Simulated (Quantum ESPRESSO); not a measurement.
# SiS2 under changes of volume

One of the cells (20.413 Å³/atom); the others are scaled copies at fixed shape and fractional positions:

```xyz
3
Lattice="3.3855 0.0000 0.0000 -1.6927 2.9319 0.0000 0.0000 0.0000 6.1698" Properties=species:S:1:pos:R:3 pbc="T T T"
Si    0.0000    0.0000    0.0000
S     0.0000    1.9546    1.5209
S     1.6927    0.9773    4.6488
```

The cell was built by a generator and needn't be a form met in nature.

```yaml
Program: Quantum ESPRESSO 7.5
Functional: PW91
Dispersion: D2
Potentials_or_basis: GBRV 1.5 LDA
Cutoff: 612 eV
Density_cutoff: 4898 eV
k_mesh: 9 × 9 × 5
Occupations: fermi-dirac, width 0.05 eV
Spin: no spin polarisation
```

| volume (Å³/atom) | energy over the lowest point (meV/atom) | pressure (GPa) | gap on the mesh (eV) | largest force (eV/Å) |
| --- | --- | --- | --- | --- |
| 19.188 | 0.00 | -9.4 | 0.66 | 2.449 |
| 19.597 | ? | ? | ? | ? |
| 20.005 | 53.77 | -11.6 | 0.59 | 2.642 |
| 20.413 | 84.65 | -12.6 | 0.56 | 2.723 |
| 20.822 | 117.78 | -13.4 | 0.53 | 2.795 |
| 21.230 | 152.85 | -14.1 | 0.50 | 2.858 |
| 21.638 | 189.61 | -14.7 | 0.47 | 2.913 |

What does the run at 19.597 Å³/atom give?

Energy over the lowest point 25.43 meV/atom; pressure -10.6 GPa; gap on the mesh 0.63 eV; largest force 2.551 eV/Å.

Worked out: A Birch-Murnaghan fit of order 3 (a polynomial in V^(-2/3)) to the other rows has no minimum within the range. It gives 25.47 meV/atom at 19.597 Å³/atom, against the run's 25.43, and -dE/dV = -10.6 GPa, against -10.6. A straight line through the other rows of the gap, of slope -1.57 eV per unit of ln V, gives 0.62 eV, against the run's 0.63.

Energies are extrapolated to zero smearing.

Caveats: D2 keeps the scale fitted for PBE; the potentials were made for another functional, which shifts forces and pressure; an odd mesh through Γ misses points on the zone boundary, where band edges often lie.

Cost: 7 timed runs behind this (PW91+D2 single point; inputs of 3 atoms) took 23 to 30 s of wall time each (median 26 s), on one thread of Intel Xeon Platinum 8488C (Sapphire Rapids). Launch command: `OMP_NUM_THREADS=1 pw.x -in pw.in > pw.out`. The hosts were shared with other jobs.
